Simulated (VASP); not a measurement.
GaP in VASP 6.6.1, single-point calculation

INCAR

```
SIGMA = 0.02
GGA = PE
ISPIN = 2
ISIF = 2
LWAVE = .FALSE.
EDIFF = 1E-7
IBRION = -1
PREC = Accurate
NSW = 0
NBANDS = 16
LCHARG = .FALSE.
ENCUT = 520
LREAL = .FALSE.
LASPH = .TRUE.
NELM = 120
ISMEAR = -1
MAGMOM = 3 3
```

KPOINTS

```
KPOINTS created by Atomic Simulation Environment
0
Gamma
8 8 8
0 0 0
```

POSCAR

```
Ga P
 1.0000000000000000
     0.0363386573000000    2.7617379518999998    2.7617379518999998
     2.7617379518999998    0.0363386573000000    2.7617379518999998
     2.7617379518999998    2.7617379518999998    0.0363386573000000
 Ga  P
   1   1
Cartesian
  0.0043580639329676  0.0043580639329676  0.0043580639329676
  1.3855955763420322  1.3855955763420322  1.3855955763420322
```

The recommended PBE PAW datasets give the neutral cell 18 valence electrons.

Command

```
mpirun -np 1 vasp_std
```

Problem. How does this run end, and what does it give?

Solution. It converged. Results: pressure 0.8 GPa; magnetic moment of the cell 0.00 μB.

OSZICAR

```
N       E                     dE             d eps       ncg     rms          rms(c)
DAV:   1     0.848840743150E+02    0.84884E+02   -0.89480E+03  4312   0.160E+03
DAV:   2     0.844335929432E+00   -0.84040E+02   -0.80079E+02  4856   0.312E+02
DAV:   3    -0.544261265924E+01   -0.62869E+01   -0.62607E+01  5160   0.656E+01
DAV:   4    -0.554790808478E+01   -0.10530E+00   -0.10521E+00  5192   0.913E+00
DAV:   5    -0.554997550204E+01   -0.20674E-02   -0.20673E-02  5312   0.114E+00    0.208E+01
DAV:   6    -0.884985261873E+01   -0.32999E+01   -0.13111E+00  5728   0.138E+01    0.842E+00
DAV:   7    -0.912484161440E+01   -0.27499E+00   -0.22984E-01  5216   0.530E+00    0.226E+00
DAV:   8    -0.911719994007E+01    0.76417E-02   -0.35909E-02  4600   0.132E+00    0.121E+00
DAV:   9    -0.911933790722E+01   -0.21380E-02   -0.61252E-03  5480   0.560E-01    0.413E-01
DAV:  10    -0.911970752917E+01   -0.36962E-03   -0.19949E-03  4840   0.387E-01    0.124E-01
DAV:  11    -0.911993588207E+01   -0.22835E-03   -0.31471E-04  5088   0.185E-01    0.592E-02
DAV:  12    -0.912000066427E+01   -0.64782E-04   -0.48298E-05  5288   0.745E-02    0.312E-02
DAV:  13    -0.912003465163E+01   -0.33987E-04   -0.41225E-05  5152   0.371E-02    0.132E-02
DAV:  14    -0.912004024356E+01   -0.55919E-05   -0.43106E-06  5272   0.167E-02    0.217E-03
DAV:  15    -0.912004060192E+01   -0.35835E-06   -0.78443E-07  4736   0.743E-03    0.131E-03
DAV:  16    -0.912004071491E+01   -0.11299E-06   -0.18802E-07  4696   0.335E-03    0.828E-04
DAV:  17    -0.912004071219E+01    0.27148E-08   -0.13032E-08  3976   0.982E-04
   1 F= -.91200407E+01 E0= -.91200407E+01  d E =-.678952E-11  mag=    -0.0000
```

On sound settings PBE gives a gap of 1.50 eV on its mesh and a pressure of 0.8 GPa for the intended cell.

Timing: the VASP run behind this (2 atoms in its input) took 2 min on one MPI rank of Intel Xeon Platinum 8488C. The host was shared with other jobs, which can slow a run.
